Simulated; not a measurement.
Theory: DFT PBE, scalar-relativistic, plane waves, PAW, and for the lanthanide a 4f-in-core norm-conserving potential. Each cell gets a short relaxation within its symmetry: 630 eV, a coarse mesh through Γ, smearing of 0.2 eV, at most 16 steps to 0.08 eV/Å and 0.8 GPa. No spin polarisation. Energies are free energies per atom, good to about 0.1 eV/atom between metallic cells, end volumes are rough, and groups of ends are read at 0.1 Å.

Two trial cells of Ca4Dy, not yet relaxed:

A.

```yaml
crystal:
  lattice:
    - [6.64049, 0.00000, 0.00000]
    - [0.00000, 6.64049, 0.00000]
    - [0.00000, 0.00000, 6.64049]
  atoms:
    - { symbol: Ca, position: [0.27310, 0.27310, 0.27310] }
    - { symbol: Ca, position: [0.72690, 0.72690, 0.27310] }
    - { symbol: Ca, position: [0.72690, 0.27310, 0.72690] }
    - { symbol: Ca, position: [0.27310, 0.72690, 0.72690] }
    - { symbol: Ca, position: [0.27310, 0.27310, 0.72690] }
    - { symbol: Ca, position: [0.72690, 0.72690, 0.72690] }
    - { symbol: Ca, position: [0.27310, 0.72690, 0.27310] }
    - { symbol: Ca, position: [0.72690, 0.27310, 0.27310] }
    - { symbol: Dy, position: [0.50000, 0.50000, 0.50000] }
    - { symbol: Dy, position: [0.00000, 0.00000, 0.00000] }
```

B.

```yaml
crystal:
  lattice:
    - [5.37185, 0.00000, 0.00000]
    - [-2.68593, 4.65216, 0.00000]
    - [0.00000, 0.00000, 5.28873]
  atoms:
    - { symbol: Ca, position: [0.50000, 0.00000, 0.00000] }
    - { symbol: Ca, position: [0.00000, 0.50000, 0.00000] }
    - { symbol: Ca, position: [0.50000, 0.50000, 0.00000] }
    - { symbol: Ca, position: [0.00000, 0.00000, 0.00000] }
    - { symbol: Dy, position: [0.00000, 0.00000, 0.50000] }
```

**Question.** Compare their energies before and after the relaxation.

**Answer.** As given, A is lower by 0.91 eV/atom. Relaxed, A is lower by 0.29 eV/atom, so the order holds. A goes from Pm-3m at 29.3 Å³/atom to Im-3m at 47.3 Å³/atom and gains 0.88 eV/atom. B goes from P6/mmm at 26.4 Å³/atom to P6/mmm at 56.8 Å³/atom and gains 1.50 eV/atom. The closest pair in A goes from Ca–Dy at 2.61 Å to Ca–Dy at 3.37 Å. The closest pair in B goes from Ca–Dy at 2.64 Å to Ca–Dy at 3.05 Å. At the end: counting all near atoms (those within 1.25 times the shortest distance at each site; a plus sign parts nearer from farther groups; a slash parts the counts of unlike sites), A has Ca 2+6, Dy 8 and B has Ca 6/2+6, Dy 2. The lowest end among all the guesses of this search lies 0.16 eV/atom under the better of the two.

The lanthanide is trivalent by construction, without f bands, f moments or other valences.

Of two of the runs behind this (PBE cell relaxation; inputs of 5 to 10 atoms), the shorter took 2.4 min of wall time and the longer 2.7 min, on one thread of Arm Neoverse N1. Launch command: `dft run input.yaml --threads 1 --pin off --max-ram 2816MiB --backend cpu --events-out ev --progress --plain --runs-dir out`. The hosts were shared with other jobs. The program was a development build.
